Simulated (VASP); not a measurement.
# NaTiO2 (R-3m) in VASP: a series of runs, part 2 of 2

VASP 6.6.1. The steps go on from the part before.

## Step 4: Single point, PBEsol+U, collinear spin, ferromagnetic start

File INCAR:

```
  PREC = Accurate
  ENCUT = 520
  EDIFF = 1E-7
  ISMEAR = 0
  SIGMA = 0.05
  LREAL = False
  LASPH = True
  NELM = 80
  ALGO = Normal
  ISIF = 2
  LWAVE = False
  LCHARG = False
  ISPIN = 2
  MAGMOM = 0 1 0 0
  LORBIT = 11
  LMAXMIX = 4
  LDAU = True
  LDAUTYPE = 2
  LDAUL = -1 2 -1
  LDAUU = 0 4 0
  LDAUJ = 0 0 0
  LDAUPRINT = 1
  GGA = PS
```

File KPOINTS:

```
regular mesh
0
Gamma
  7 7 7
```

File POSCAR:

```
NaTiO2
1.0
    1.5295050700      0.8830601600      5.5526870600
   -1.5295050700      0.8830601600      5.5526870600
    0.0000000000     -1.7661203300      5.5526870600
Na Ti O
1 1 2
Direct
    0.5000000000      0.5000000000      0.5000000000
    0.0000000000      0.0000000000      0.0000000000
    0.2667000000      0.2667000000      0.2667000000
    0.7333000000      0.7333000000      0.7333000000
```

Potentials or basis: VASP PAW PBE potentials, release 64 (Na_pv, Ti_sv, O).

On the command line:

```
$ cat potpaw_PBE.64/Na_pv/POTCAR potpaw_PBE.64/Ti_sv/POTCAR potpaw_PBE.64/O/POTCAR > POTCAR
$ mpirun -np 1 vasp_std > vasp.out
```

OUTCAR:

```text
PREC = Accurate
   ENCUT = 520
   EDIFF = 1E-7
   ISMEAR = 0
   LREAL = False
   LASPH = True
   NELM = 80
   ISIF = 2
   ISPIN = 2
   LORBIT = 11
   GGA = PS

 ion  position               nearest neighbor table
   1  0.500  0.500  0.500-
   2  0.000  0.000  0.000-   4 2.09   4 2.09   3 2.09   3 2.09   4 2.09   3 2.09
   3  0.267  0.267  0.267-   2 2.09   2 2.09   2 2.09
   4  0.733  0.733  0.733-   2 2.09   2 2.09   2 2.09

  LATTYP: Found a trigonal (rhomboedric) cell.
 ALAT       =     5.8267928221
 COS(alpha) =     0.8621925540

  Lattice vectors:

 A1 = (   1.5295050700,   0.8830601600,   5.5526870600)
 A2 = (  -1.5295050700,   0.8830601600,   5.5526870600)
 A3 = (   0.0000000000,  -1.7661203300,   5.5526870600)

Analysis of symmetry for initial positions (statically):
[... 1359 lines left out ...]

------------------------ aborting loop because EDIFF is reached ----------------------------------------

  FORCE on cell =-STRESS in cart. coord.  units (eV):
  Direction    XX          YY          ZZ          XY          YZ          ZX
  --------------------------------------------------------------------------------------
  -------------------------------------------------------------------------------------
  Total       -0.3943100     -0.3943100     -0.5114600      0.0000000      0.0000000      0.0000000
  in kB      -14.0395337    -14.0395336    -18.2106986      0.0000000      0.0000000      0.0000000
  external PRESSURE =     -15.4299220 kB  Pullay stress =       0.0000000 kB

 VOLUME and BASIS-vectors are now :
 -----------------------------------------------------------------------------
  energy-cutoff  :      520.00
  volume of cell :       45.00
      direct lattice vectors                 reciprocal lattice vectors
     1.529505070  0.883060160  5.552687060     0.326903133  0.188737612  0.060030996
    -1.529505070  0.883060160  5.552687060    -0.326903133  0.188737612  0.060030996
     0.000000000 -1.766120330  5.552687060     0.000000000 -0.377475224  0.060030996

 POSITION                                       TOTAL-FORCE (eV/Angst)
 -----------------------------------------------------------------------------------
      0.00000     -0.00000      8.32903        -0.000000      0.000000     -0.000000
      0.00000      0.00000      0.00000         0.000000     -0.000000     -0.000000
      0.00000     -0.00000      4.44270        -0.000000      0.000000     -0.463138
      0.00000     -0.00000     12.21536        -0.000000     -0.000000      0.463138
 -----------------------------------------------------------------------------------
    total drift:                                0.000000      0.000000     -0.000000

  FREE ENERGIE OF THE ION-ELECTRON SYSTEM (eV)
  ---------------------------------------------------
  free  energy   TOTEN  =       -27.4228523226 eV

  energy  without entropy=      -27.4215491921  energy(sigma->0) =      -27.42220076

 total charge

# of ion       s       p       d       tot
------------------------------------------
    1        0.060   6.000   0.000   6.060
    2        2.185   6.207   1.746  10.138
    3        1.548   3.477   0.000   5.025
    4        1.548   3.477   0.000   5.025
--------------------------------------------------
tot          5.342  19.161   1.746  26.249

 magnetization (x)

# of ion       s       p       d       tot
------------------------------------------
    1        0.001  -0.000   0.000   0.001
    2        0.010   0.007   0.840   0.857
    3       -0.001  -0.011   0.000  -0.012
    4       -0.001  -0.011   0.000  -0.012
--------------------------------------------------
tot          0.010  -0.015   0.840   0.835
```

OSZICAR:

```text
N       E                     dE             d eps       ncg     rms          rms(c)
DAV:   1     0.371762750400E+03    0.37176E+03   -0.16460E+04  3520   0.194E+03
DAV:   2     0.109675131520E+02   -0.36080E+03   -0.34518E+03  3828   0.515E+02
DAV:   3    -0.324705809197E+02   -0.43438E+02   -0.42590E+02  4412   0.172E+02
DAV:   4    -0.343582404099E+02   -0.18877E+01   -0.18393E+01  5396   0.340E+01
DAV:   5    -0.344101956032E+02   -0.51955E-01   -0.51652E-01  4504   0.490E+00    0.187E+01
DAV:   6    -0.273721619453E+02    0.70380E+01   -0.44404E+01  4572   0.720E+01    0.795E+00
DAV:   7    -0.274175389506E+02   -0.45377E-01   -0.63623E+00  4400   0.219E+01    0.489E+00
DAV:   8    -0.274076084725E+02    0.99305E-02   -0.41696E-01  3964   0.556E+00    0.179E+00
DAV:   9    -0.274153861790E+02   -0.77777E-02   -0.82825E-02  5044   0.257E+00    0.619E-01
DAV:  10    -0.274197720536E+02   -0.43859E-02   -0.12213E-02  4104   0.133E+00    0.381E-01
DAV:  11    -0.274221344238E+02   -0.23624E-02   -0.22930E-03  4868   0.482E-01    0.104E-01
DAV:  12    -0.274226319664E+02   -0.49754E-03   -0.27571E-04  4016   0.149E-01    0.591E-02
DAV:  13    -0.274228293958E+02   -0.19743E-03   -0.10653E-04  4544   0.934E-02    0.228E-02
DAV:  14    -0.274228511994E+02   -0.21804E-04   -0.24819E-05  4516   0.458E-02    0.102E-02
DAV:  15    -0.274228521642E+02   -0.96479E-06   -0.22835E-06  4576   0.137E-02    0.511E-03
DAV:  16    -0.274228523018E+02   -0.13759E-06   -0.90358E-07  4388   0.911E-03    0.223E-03
DAV:  17    -0.274228523226E+02   -0.20770E-07   -0.12663E-07  2904   0.320E-03
   1 F= -.27422852E+02 E0= -.27422201E+02  d E =-.130313E-02  mag=     1.0000
```

Results:

```yaml
Free_energy: -27.4229 eV
Pressure: -1.5 GPa
Largest_force: 0.463 eV/Å
Band_gap_on_the_k_mesh: none (metal or under the smearing width)
Net_moment: 1.00 μB per cell
Site_moments: Na +0.00; Ti +0.86; O -0.01 μB
Valence_electrons_inside_the_program's_atomic_spheres: Na 6.06; Ti 10.14; O 5.03
```

Forces on the atoms (eV/Å):
```
Na   0.000  0.000  0.000
Ti   0.000  0.000  0.000
O    0.000  0.000 -0.463
O    0.000  0.000  0.463
```

Stress tensor (GPa, compression positive):
```
-1.40  0.00  0.00
 0.00 -1.40  0.00
 0.00  0.00 -1.82
```

Levels at points of the mesh, in eV from the Fermi level:
Spin up:
```
           k point  band 12  band 13  band 14  band 15  band 16  band 17  band 18  band 19  band 20
(0.00, 0.00, 0.00)    -5.47    -3.95    -3.45    -3.45    -0.40    -0.40     1.35     1.52     3.59
```
Spin down:
```
           k point  band 12  band 13  band 14  band 15  band 16  band 17  band 18  band 19
(0.00, 0.00, 0.00)    -5.33    -3.94    -3.45    -3.45     1.59     2.06     2.06     2.29
```

Eigenvalues of the final occupation matrices:
| site | spin | trace | eigenvalues |
| --- | --- | --- | --- |
| site 2 d | 1 | 1.31 | 0.12 0.17 0.17 0.43 0.43 |
| site 2 d | 2 | 0.46 | 0.05 0.05 0.05 0.16 0.16 |

Caveat: the PAW data sets were made with another functional, which shifts forces and pressure a little. The state reached can hang on the start; a lower one may exist.

## Step 5: The runs side by side

```csv
spin,U,fixed moment (μB),gap on the mesh (eV),pressure (GPa),moment (μB),largest force (eV/Å)
"collinear, random start",Ti d U = 7 eV,-,none,3.0,1.00,0.71
"collinear, ferromagnetic start",Ti d U = 7 eV,2,-,12.8,2.00,1.69
"collinear, ferromagnetic start",Ti d U = 4 eV,-,none,-1.5,1.00,0.46
```

Alike in all rows: task single point; level PBEsol+U; potentials or basis VASP PAW PBE potentials, release 64 (Na_pv, Ti_sv, O); cell as given; k mesh 7 × 7 × 7; cutoff (eV) 520; smearing gaussian 0.05 eV.

Caveats: the PAW data sets were made with another functional, which shifts forces and pressure a little; the total moment is fixed, so each spin has its own Fermi level (some runs).

Absolute energies hang on the potentials; compare differences alone.
